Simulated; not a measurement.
What strain does to CsI (zincblende)

CsI (zincblende), relaxed with r2SCAN in a plane-wave code. The symmetry is F-43m (No. 216, cubic); a = 8.742 Å in the conventional setting, 83.51 Å³ an atom. Cs is surrounded by 4 I at 3.79 Å; I is surrounded by 4 Cs at 3.79 Å.

The axes x, y and z are those of this cell:
```xyz
2
Lattice="0.0000 4.3710 4.3710 4.3710 0.0000 4.3710 4.3710 4.3710 0.0000" Properties=species:S:1:pos:R:3 pbc="T T T"
Cs    0.0000    0.0000    0.0000
I     2.1855    2.1855    2.1855
```

Unstrained: The PBE gap is indirect, 3.718 eV (W to Γ), below the direct gap of 3.846 eV at Γ. r2SCAN gives an indirect gap of 4.286 eV, from W to Γ; the least direct gap is 4.411 eV at Γ. HSE06 gives an indirect gap of 4.636 eV, from W to Γ; the least direct gap is 4.766 eV at Γ. Meshes: PBE 6×6×6, r2SCAN 6×6×6, HSE06 4×4×4. Strains are changes of length per length. After each strain the atoms were relaxed again with r2SCAN within the symmetry that the strain leaves, so tilts or polar shifts that break it weren't tested; points keep the names that they have in the unstrained zone. The calculation is spin-unpolarised, and the structure need not be a phase that has been made.

Changes of the least gap in eV (an overlap counts as a negative gap):

| strain | volume change (%) | space group | PBE | r2SCAN | HSE06 | energy rise, r2SCAN (meV/atom) |
| --- | --- | --- | --- | --- | --- | --- |
| epitaxial +3.0 % in the xy plane, free normal strain -7.16 % | -1.5 | I-4m2 | – | – | -0.016 | – |
| uniaxial -2.0 % along x | -2.0 | I-4m2 | – | – | +0.018 | – |
| isotropic +2.5 % on every length | +7.7 | F-43m | -0.084 | -0.058 | -0.091 | 8.7 |

Epitaxial +3.0 % in the xy plane, free normal strain -7.16 %. HSE06: the gap goes from 4.636 to 4.620 eV (-0.016 eV); the edges move from W → Γ to X → Γ.

Uniaxial -2.0 % along x, other directions held. HSE06: the gap goes from 4.636 to 4.654 eV (+0.018 eV).

Isotropic +2.5 % on every length. HSE06: the gap goes from 4.636 to 4.545 eV (-0.091 eV). Stress change with r2SCAN, compression positive: xx -0.35, yy -0.35, zz -0.35 GPa. For HSE06, dE_g/d ln V = -1.2 eV over this step.

No spin-orbit coupling is included; it can move band edges with weight on the heavy atoms by tenths of an eV.

The meshes of the hybrids are coarse, so their gaps aren't converged to the digits shown.

Wall-clock times with 2 atoms in the input: PBE single point (2 runs), 6 to 8.9 s each; r2SCAN single point (2 runs), 13 to 18 s each; HSE06 single point (4 runs), 3.7 to 5 min each. They ran on 2 threads (processor not recorded). The times give a sense of scale, and aren't a controlled comparison. The program was a development build.
